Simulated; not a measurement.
Level of theory: DFT PBE, scalar-relativistic, plane waves, PAW. All cells share a 420 eV cutoff and Γ-centred k meshes spaced at most about 0.3 Å⁻¹ (about 0.25 or finer for metals, 2π included). No spin polarisation.

Temperature and zero-point effects are left out.

Compare these two cells of Zn₅O₂, each relaxed at this level.

A. Space group P-3m1 (No. 164), trigonal, a = 3.409 Å, c = 10.384 Å. Zn on a site of symmetry 3m is surrounded by 3 O at 1.97 Å and 1 O at 2.39 Å; Zn on a second site of symmetry 3m is surrounded by 1 O at 2.32 Å and 3 Zn at 2.59 Å; Zn on a site of symmetry -3m is surrounded by 6 Zn at 2.59 Å; around O lie 3 Zn at 1.97 Å and 2 Zn at 2.32–2.39 Å.

B. Space group P3m1 (No. 156), trigonal, a = 3.139 Å, c = 11.592 Å. Zn on its first site is surrounded by 3 O at 2.01 Å and 3 Zn at 2.80 Å; around Zn on its second site lie 4 O at 1.95–1.98 Å; Zn on its third site is surrounded by 1 O at 1.95 Å and 3 Zn at 2.61 Å; around Zn on its fourth site lie 6 Zn at 2.69–2.80 Å and 6 Zn at 3.14 Å; around O on its first site lie 4 Zn at 1.95–2.01 Å; 2 more sites not described.

Question: Which is lower in energy, and by how much?

Answer: B is lower, by 105 meV/atom. A has space group P-3m1 (No. 164), 14.9 Å³/atom and no gap on its mesh; B has space group P3m1 (No. 156), 14.1 Å³/atom and no gap. Counting Zn atoms around O (those within 1.25 times the shortest such distance or 1.15 times the sum of covalent radii; a plus sign parts nearer from farther groups), A has O 3+2 and B has O 4. The denser one is the lower, and pressure would at first widen the difference. Both come from invented guesses.

Cells relaxed within their symmetry can be saddle points.
